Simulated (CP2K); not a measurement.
TiS:

```
Ti S
1.0
     3.60866    0.00000    0.00000
    -1.80433    3.12519    0.00000
     0.00000    0.00000    3.52187
Ti S
1 1
Direct
  0.00000 0.00000 0.00000
  0.66667 0.33333 0.50000
```

The cell comes from a database or a generator and needn't be the stable form of this composition.

Base run:

```yaml
Program: CP2K 2026.2
Functional: AM05
Potentials_or_basis: POTENTIAL_UZH Ti GTH-PBE-q12, S GTH-PBE-q6; TZVP-MOLOPT-PBE-GTH basis
Density_cutoff: 9184 eV
k_mesh: 9 × 9 × 8
Occupations: fermi-dirac, width 0.05 eV
Spin: no spin polarisation
```

Its results: band gap on the k mesh none (metal or under the smearing width); pressure -24.5 GPa.

Problem. The run is repeated on the same cell with these changes: functional from AM05 to optB88-vdW. What comes out?

Solution. Band gap on the k mesh none (metal or under the smearing width); pressure -21.1 GPa.

Caveats: the potentials were made for another functional, which shifts forces and pressure; the basis of atomic orbitals isn't converged, which shifts pressures, moduli and gaps.

Wall time of the runs with 2 atoms in the input: AM05 single point, 44 s; optB88-vdW single point, 45 s. They ran on one thread of Arm Neoverse V1. Launch command: `OMP_NUM_THREADS=1 cp2k.psmp -i tis_scf.inp -o tis_scf.out`. This isn't a like-for-like benchmark. The hosts were shared with other jobs, which can slow a run.
